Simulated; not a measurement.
Start of a relaxation of GaAsSe₃:

```yaml
crystal:
  lattice:
    - [1.95000, 1.12583, 9.20000]
    - [-1.95000, 1.12583, 9.20000]
    - [0.00000, -2.25167, 9.20000]
  atoms:
    - { symbol: Ga, position: [0.79530, 0.79530, 0.79530] }
    - { symbol: As, position: [0.27900, 0.27900, 0.27900] }
    - { symbol: Se, position: [0.09600, 0.09600, 0.09600] }
    - { symbol: Se, position: [0.88400, 0.88400, 0.88400] }
    - { symbol: Se, position: [0.66670, 0.66670, 0.66670] }
```

Level of theory: DFT PBE, scalar-relativistic, plane waves, PAW. Cutoff 420 eV, Gaussian smearing, Γ-centred meshes. Cell and atoms relax first on a coarse mesh, the cell is then made exact in the group found at 0.06 to 0.08 Å, and last on a converged mesh; the steps can't lower the symmetry of their start. No spin polarisation.

A guess keeps its type if space group and coordination stay and the shape of the cell changes little (axis ratios within about 15 %, angles within 6°); the volume may change.

Task: Does this structure survive the relaxation?

Result: It keeps its type. The symmetry stays R3m (No. 160). The volume per atom grows by 11.1 %, from 24.2 to 26.9 Å³. The shortest distance goes from 2.43 Å (Ga–Se) to 2.37 Å (Ga–Se). The ratio c/a of the conventional cell changes by a factor of 1.13. Counting neighbours within 15 % of an atom's shortest distance, the start has As 6, Ga 4, Se 1/3 and the end As 6, Ga 4, Se 1/3.

The last run used a 12×12×12 mesh for its 5-atom cell and Gaussian smearing of 0.02 eV. No dispersion correction is applied, so the spacing and binding between layers, chains or molecules are poorly described. Symmetry constrained the relaxation, so the result can be a saddle point.

In counts of neighbours, a slash parts the counts of unlike sites.

Run times: of two of the runs behind this (PBE cell relaxation; inputs of 5 atoms), the shorter took 1.8 min of wall time and the longer 8.7 min, on 1 to 4 threads of AMD EPYC 7571. Launch command of the longer: `dft run input.yaml --threads 4 --pin off --max-ram 10240MiB --backend cpu --events-out ev --progress --plain --runs-dir out`. The hosts were shared, and the program was a development build.
